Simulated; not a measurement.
## SmBi in the rocksalt structure

The computed numbers are results of PBE+U (U_eff = 6 eV on Sm 4f), scalar-relativistic (collinear spin) in a plane-wave PAW code at 420 eV, 8×8×4 k-mesh, Gaussian smearing of 0.05 eV. The datasets are the program's generated set soft_2.

```xyz
4
Lattice="0.0000 3.3619 3.3619 3.3619 0.0000 3.3619 6.7238 6.7238 0.0000" Properties=species:S:1:pos:R:3 pbc="T T T"
Sm    3.3619    3.3619    3.3619
Bi    0.0000    0.0000    0.0000
Sm    6.7238    6.7238    3.3619
Bi    3.3619    3.3619    0.0000
```

The Crystallography Open Database holds a cell of this formula and space group, from which this one stands far in volume, proportions or bonds. The database's entry of this formula in the relaxed cell's space group, Fm-3m, has axes of 6.362 × 6.362 × 6.362 Å and 32.19 Å³/atom (1963), the relaxed one 6.724 × 6.724 × 6.724 Å and 38.00.

Magnetic state: antiferromagnetic, site spin moments Sm 5.91, -5.91 μB.

Which orbitals carry the states at the Fermi level, and how many states are there?

Within 0.1 eV of it: Bi 6p 66 %, Sm 5d 24 % (shares among the projected shells). The density of states at the Fermi level is about 4.5 states/eV per cell, averaged over 0.3 eV.

Density of states (tetrahedra, averaged over 0.4 eV; states/eV per cell of 4 atoms; energy in eV from the Fermi level; projections on Löwdin-orthogonalised atomic orbitals, summed over sites):

| E | total | Bi 6p | Sm 5d up | Sm 5d down | Sm 4f up | Sm 4f down |
| --- | --- | --- | --- | --- | --- | --- |
| -2.85 | 0.0 | 0.0 | 0.0 | 0.0 | 0.0 | 0.0 |
| -2.45 | 0.9 | 0.5 | 0.1 | 0.1 | 0.0 | 0.0 |
| -2.05 | 3.9 | 2.0 | 0.3 | 0.3 | 0.2 | 0.2 |
| -1.65 | 17.5 | 2.4 | 0.3 | 0.3 | 7.0 | 7.0 |
| -1.25 | 15.2 | 2.1 | 0.2 | 0.2 | 6.2 | 6.2 |
| -0.85 | 5.4 | 2.5 | 0.5 | 0.5 | 0.9 | 0.9 |
| -0.45 | 8.6 | 5.2 | 1.3 | 1.3 | 0.3 | 0.3 |
| -0.05 | 4.9 | 3.2 | 0.6 | 0.6 | 0.2 | 0.2 |
| 0.35 | 2.5 | 1.7 | 0.3 | 0.3 | 0.1 | 0.1 |
| 0.75 | 0.7 | 0.5 | 0.1 | 0.1 | 0.0 | 0.0 |
| 1.15 | 0.2 | 0.1 | 0.0 | 0.0 | 0.0 | 0.0 |
| 1.55 | 0.4 | 0.0 | 0.2 | 0.2 | 0.0 | 0.0 |
| 1.95 | 0.9 | 0.1 | 0.4 | 0.4 | 0.0 | 0.0 |
| 2.35 | 1.8 | 0.2 | 0.7 | 0.7 | 0.0 | 0.0 |
| 2.75 | 2.4 | 0.2 | 1.0 | 1.0 | 0.0 | 0.0 |
| 3.15 | 3.3 | 0.2 | 1.2 | 1.2 | 0.0 | 0.0 |
| 3.55 | 4.1 | 0.2 | 1.5 | 1.5 | 0.0 | 0.0 |
| 3.95 | 6.1 | 0.3 | 2.2 | 2.2 | 0.0 | 0.0 |
| 4.35 | 8.2 | 0.5 | 3.0 | 3.0 | 0.0 | 0.0 |
| 4.75 | 7.7 | 0.6 | 2.3 | 2.3 | 0.6 | 0.6 |
| 5.15 | 11.5 | 1.0 | 2.6 | 2.6 | 1.9 | 1.9 |
| 5.55 | 7.3 | 0.9 | 2.1 | 2.1 | 0.0 | 0.0 |
| 5.95 | 2.0 | 0.3 | 0.4 | 0.4 | 0.0 | 0.0 |

With a Hubbard U or exact exchange the result depends on the state in which the open shell ends, and a lower one can't be excluded. For elements this heavy, spin–orbit coupling would shift levels and gaps; it isn't included here. Site moments are of spin, integrated over atomic spheres.

A lower state of the open shells can't be excluded, and forces and pressures are less sure for it.

Run time: the run behind this (4 atoms in its input, 2 SCF iterations) took 55 s of wall time on 4 threads of Arm Neoverse V2, with a peak memory of 1.6 GiB. The command was `dft run input.yaml --threads 4 --pin off --max-ram 7168MiB --backend cpu --events-out ev --progress --plain --runs-dir out`. The host was shared with other jobs. The program was a development build.
